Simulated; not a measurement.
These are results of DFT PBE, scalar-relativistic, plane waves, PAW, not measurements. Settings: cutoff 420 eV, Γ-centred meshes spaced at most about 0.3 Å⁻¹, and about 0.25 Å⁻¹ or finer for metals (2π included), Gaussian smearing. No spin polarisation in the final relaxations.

All energies are static (0 K, no zero-point motion). All come from trial cells, and lower structures may exist.

**Question.** Which of these relaxed structures of LiBH₄ is the lowest in energy?
1.

Space group I4/mmm (No. 139). a = 4.560 Å, b = 4.560 Å, c = 4.880 Å, α = 90.00°, β = 90.00°, γ = 90.00°
| atom | site | symmetry | x | y | z |
| --- | --- | --- | --- | --- | --- |
| Li | 2b | 4/mmm | 0.0000 | 0.0000 | 0.5000 |
| B | 2a | 4/mmm | 0.0000 | 0.0000 | 0.0000 |
| H | 8h | m.2m | 0.1969 | 0.1969 | 0.0000 |

2.

Space group R3m:H (No. 160). a = 4.186 Å, b = 4.186 Å, c = 10.944 Å, α = 90.00°, β = 90.00°, γ = 120.00°
```tsv
atom	site	symmetry	x	y	z
Li	3a	3m	0.0000	0.0000	0.0683
B	3a	3m	0.3333	0.6667	0.1501
H	9b	.m	0.6448	0.8224	0.1923
H	3a	3m	0.3333	0.6667	0.0380
```

3.

Space group P1 (No. 1). a = 4.211 Å, b = 4.788 Å, c = 6.973 Å, α = 77.75°, β = 89.84°, γ = 64.42°
```
atom  site  symmetry       x       y       z
  Li    1a         1  0.7858  0.4260  0.9160
  Li    1a         1  0.2887  0.4240  0.4163
   B    1a         1  0.2944  0.4169  0.7661
   B    1a         1  0.7911  0.4125  0.2666
   H    1a         1  0.0817  0.6248  0.8401
   H    1a         1  0.7800  0.2020  0.3978
   H    1a         1  0.4327  0.5474  0.6477
   H    1a         1  0.5227  0.5401  0.1506
   H    1a         1  0.1478  0.2939  0.6854
   H    1a         1  0.0561  0.2859  0.1843
   H    1a         1  0.5168  0.2029  0.8934
   H    1a         1  0.8022  0.6237  0.3356
```

4.

Space group Cmmm (No. 65). a = 5.532 Å, b = 5.751 Å, c = 2.412 Å, α = 90.00°, β = 90.00°, γ = 90.00°
```json
{"atom": "Li", "site": "2c", "symmetry": "mmm", "x": "0.5000", "y": "0.0000", "z": "0.5000"}
{"atom": "B", "site": "2a", "symmetry": "mmm", "x": "0.0000", "y": "0.0000", "z": "0.0000"}
{"atom": "H", "site": "4j", "symmetry": "m2m", "x": "0.5000", "y": "0.3425", "z": "0.5000"}
{"atom": "H", "site": "4g", "symmetry": "2mm", "x": "0.2344", "y": "0.0000", "z": "0.0000"}
```

**Answer.** 3. It has space group P1 (No. 1); the next, 2, with space group R3m (No. 160), lies 41 meV/atom higher. Counting H atoms around B and Li (those within 1.25 times the shortest such distance or 1.15 times the sum of covalent radii; a plus sign parts nearer from farther groups; a slash parts the counts of unlike sites), the lowest has Li 4+2/6, B 4 and the next has Li 3, B 4.

Weakly bound directions are ill-defined at this level, which has no dispersion term (P1, R3m), and this can change margins and order among such cells. With hydrogen, zero-point motion can shift such differences by 10 meV/atom or more. Cells relaxed within their symmetry can be saddle points. The P1 cell of LiBH4 came from shaking the R3m one. The part of the Crystallography Open Database at hand lists LiBH4 in space groups No. 40, 62, 186; no cell shown has one of them. Some candidate types were left out of the draw beforehand, so a known form may be missing.

Run times: 4 of the runs behind this (PBE cell relaxation; inputs of 6 to 12 atoms) needed 14 to 35 s of wall time each, on one thread of Arm Neoverse V2. Launch command: `dft run input.yaml --threads 1 --pin off --max-ram 2048MiB --backend cpu --events-out ev --progress --plain --runs-dir out`. The hosts were shared, so the times are rough. The program was a development build.
